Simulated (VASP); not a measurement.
Here is a VASP 6.6.1 calculation.

INCAR

```
PREC     = Accurate       # precision mode
ENCUT    = 520            # plane-wave cutoff, eV
EDIFF    = 1E-6           # SCF threshold, eV
ISMEAR   = 0              # smearing method
SIGMA    = 0.02           # smearing width, eV
LREAL    = F              # projectors in reciprocal space
LASPH    = T              # aspherical terms in the spheres
NELM     = 80             # most SCF steps
ALGO     = Normal         # electronic algorithm
ISIF     = 2              # what is computed and relaxed
LWAVE    = F              # write WAVECAR
LCHARG   = T              # write CHGCAR
LVHAR    = T
```

File KPOINTS:

```
Automatic mesh
0
Gamma
  6 6 5
```

File POSCAR:

```
BaO                                     
1.0
    3.9900381032      0.0000000000      0.0000000000
    0.0000000000      3.9900381032      0.0000000000
    0.0000000000      0.0000000000      5.3881639782
  Ba              O             
     2     2
Direct
     0.0000000000000000    0.0000000000000000    0.0000000000000000
     0.5000000000000000    0.5000000000000000    0.5000000000000000
     0.5000000000000000    0.5000000000000000    0.0000000000000000
     0.0000000000000000    0.0000000000000000    0.5000000000000000
```

Potentials or basis: VASP PAW LDA potentials, release 64 (Ba_sv, O).

Command:

```console
$ cat potpaw_LDA.64/Ba_sv/POTCAR potpaw_LDA.64/O/POTCAR > POTCAR
$ mpirun -np 1 vasp_std > vasp.out
```

Problem. Estimate the pressure.

Solution. -2.8 GPa.

Problem. Estimate the band gap on the k mesh.

Solution. 1.55 eV.

Stress tensor (GPa, compression positive):
```
-4.29  0.00  0.00
 0.00 -4.29  0.00
 0.00  0.00  0.09
```

Caveat: spin-orbit coupling is left out, which moves the levels of the heavy elements; an odd mesh through Γ misses points on the zone boundary, where band edges often lie.

Timing: the VASP run behind this (4 atoms in its input) needed 27 s on one MPI rank of Intel Xeon Platinum 8488C (Sapphire Rapids). The host was shared with other jobs, which can slow a run.
